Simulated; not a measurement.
The elements of this relaxed trial crystal are hidden behind letters.

```
lattice vectors (Å)
   4.3197   -2.9871    0.0000
   4.3197    2.9871    0.0000
  -3.0107    0.0000    4.1906
fractional positions
X 0.7136 0.7136 0.8968
X 0.2864 0.2864 0.1032
Z 0.0010 0.0010 0.6646
Z 0.9990 0.9990 0.3354
Z 0.0144 0.3371 0.3427
Z 0.9856 0.6629 0.6573
Z 0.6629 0.9856 0.6573
Z 0.3371 0.0144 0.3427
Z 0.8277 0.3012 0.9236
Z 0.3012 0.8277 0.9236
Z 0.6988 0.1723 0.0764
Z 0.1723 0.6988 0.0764
```

The calculation used DFT PBE, scalar-relativistic, plane waves, PAW. Cutoff 420 eV, Γ-centred 8×8×8 mesh (12-atom cell), Gaussian smearing of 0.10 eV, no spin polarisation.

| Quantity | Value |
| --- | --- |
| Space group | C2/m (No. 12) |
| Conventional cell | a = 8.639 Å, b = 5.974 Å, c = 5.160 Å, β = 125.7° |
| Volume per atom | 9.01 Å³ |
| Density | 2.52 g/cm³ |
| Energy over the elements | +0.12 eV/atom |
| Gap on the 8×8×8 mesh of the 12-atom cell | 0 eV (a metal) |

Energies are uncorrected and count from the elements' standard states at the same level.

**Question.** X is a p-block element of period 3 and Z is a p-block element of period 2. Which elements are they?

**Answer.** X = Si, Z = B, so the formula is SiB5. Density times volume gives a mean mass of 2.52 × 9.01/1.6605 = 13.7 u per atom, and this set has 13.7 u. Among the elements that the hints allow, noble gases aside, only these give it. Around Si lie 7 B at 2.09–2.18 Å; B on a site of symmetry m is surrounded by 5 B at 1.69–1.80 Å and 1 Si at 2.17 Å; around B on a site of symmetry 1 lie 5 B at 1.72–1.93 Å and 1 Si at 2.18 Å; 1 more site not described.

A later test with randomly moved atoms came back to the same energy, though modes that don't fit the test's cell weren't probed.

Run times: of two of the runs behind this (PBE cell relaxation; inputs of 12 atoms), the shorter took 86 s of wall time and the longer 3.6 min, on one thread of AMD EPYC 7R43 (Zen 3). Launch command: `dft run input.yaml --threads 1 --pin off --max-ram 2560MiB --backend cpu --events-out ev --progress --plain --runs-dir out`. The hosts were shared, and the program was a development build.
